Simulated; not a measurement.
## AuSb2 in the CdI2-type structure

Computed with an electronic-structure code (plane waves, PAW, 420 eV cutoff): PBE with spin–orbit coupling, two-component spinors, Γ-centred 10×10×8 mesh, 0.05 eV Gaussian smearing; PAW files: the program's generated set soft_2.

```yaml
crystal:
  lattice:
    - [4.18838, 0.00000, 0.00000]
    - [-2.09419, 3.62725, 0.00000]
    - [0.00000, 0.00000, 5.05227]
  atoms:
    - { symbol: Au, position: [0.00000, 0.00000, 0.00000] }
    - { symbol: Sb, position: [0.33333, 0.66667, 0.28731] }
    - { symbol: Sb, position: [0.66667, 0.33333, 0.71269] }
```

The start was a prototype's sites filled with these elements. The Crystallography Open Database lists the compound in space groups Pa-3, Fm-3m, so this is a trial structure.

The pressure at this geometry is -0.4 GPa.

Q: Which orbitals carry the states at the Fermi level, and how many states are there?

A: Within 0.1 eV of it: Sb 5p 82 %, Au 5d 9 % (shares among the projected shells). The density of states at the Fermi level is about 1.5 states/eV per cell, averaged over 0.3 eV.

Density of states (tetrahedra, averaged over 0.3 eV; states/eV per cell of 3 atoms; energy in eV from the Fermi level; projections on Löwdin-orthogonalised atomic orbitals, summed over sites):

| E | total | Sb 5p | Au 5d | Au 6s | Sb 5s |
| --- | --- | --- | --- | --- | --- |
| -5.80 | 6.2 | 1.1 | 4.8 | 0.2 | 0.1 |
| -5.50 | 2.6 | 0.5 | 1.9 | 0.1 | 0.1 |
| -5.20 | 2.1 | 0.6 | 1.2 | 0.2 | 0.1 |
| -4.90 | 4.1 | 0.9 | 2.7 | 0.2 | 0.2 |
| -4.60 | 6.0 | 1.3 | 4.3 | 0.1 | 0.2 |
| -4.30 | 3.6 | 0.6 | 2.8 | 0.1 | 0.1 |
| -4.00 | 4.5 | 0.5 | 3.6 | 0.2 | 0.2 |
| -3.70 | 3.2 | 0.6 | 2.1 | 0.3 | 0.2 |
| -3.40 | 1.8 | 0.6 | 0.8 | 0.2 | 0.2 |
| -3.10 | 1.6 | 0.7 | 0.6 | 0.1 | 0.2 |
| -2.80 | 1.3 | 0.7 | 0.4 | 0.1 | 0.1 |
| -2.50 | 1.6 | 1.0 | 0.4 | 0.1 | 0.1 |
| -2.20 | 1.7 | 1.2 | 0.3 | 0.1 | 0.1 |
| -1.90 | 1.7 | 1.3 | 0.2 | 0.0 | 0.1 |
| -1.60 | 1.9 | 1.4 | 0.2 | 0.0 | 0.1 |
| -1.30 | 1.9 | 1.4 | 0.2 | 0.0 | 0.1 |
| -1.00 | 1.7 | 1.3 | 0.2 | 0.0 | 0.1 |
| -0.70 | 1.6 | 1.2 | 0.1 | 0.0 | 0.1 |
| -0.40 | 1.8 | 1.4 | 0.1 | 0.0 | 0.1 |
| -0.10 | 1.6 | 1.2 | 0.1 | 0.0 | 0.1 |
| 0.20 | 1.4 | 1.1 | 0.1 | 0.0 | 0.1 |
| 0.50 | 1.1 | 0.8 | 0.1 | 0.0 | 0.1 |
| 0.80 | 1.3 | 1.0 | 0.1 | 0.1 | 0.1 |
| 1.10 | 1.8 | 1.4 | 0.1 | 0.1 | 0.1 |
| 1.40 | 1.3 | 1.0 | 0.1 | 0.0 | 0.1 |
| 1.70 | 1.2 | 0.9 | 0.1 | 0.0 | 0.1 |
| 2.00 | 1.5 | 1.1 | 0.1 | 0.1 | 0.1 |
| 2.30 | 1.6 | 1.2 | 0.1 | 0.1 | 0.1 |
| 2.60 | 1.4 | 1.1 | 0.1 | 0.1 | 0.0 |
| 2.90 | 1.3 | 1.0 | 0.1 | 0.1 | 0.0 |
| 3.20 | 1.3 | 1.0 | 0.1 | 0.1 | 0.0 |
| 3.50 | 1.1 | 0.8 | 0.1 | 0.1 | 0.0 |
| 3.80 | 0.8 | 0.5 | 0.0 | 0.2 | 0.0 |
| 4.10 | 1.2 | 0.5 | 0.0 | 0.3 | 0.0 |
| 4.40 | 1.6 | 0.6 | 0.0 | 0.4 | 0.0 |
| 4.70 | 1.4 | 0.5 | 0.0 | 0.3 | 0.0 |
| 5.00 | 1.8 | 0.5 | 0.0 | 0.3 | 0.0 |

With 49 valence electrons in the calculation's cell and no magnetic order, the Kramers pairs of bands, two electrons each, can't all be full or empty: band theory demands a metal.

Wall times with 3 atoms in the input: PBE single point, 33 s; PBE single point with spin-orbit coupling, 58 s. They ran on 2 threads of Arm Neoverse V2. Launch command: `dft run input.yaml --threads 2 --pin off --max-ram 2662MiB --backend cpu --events-out ev --progress --plain --runs-dir out`. This isn't a like-for-like benchmark. The hosts were shared, so the times are rough. The program was a development build.
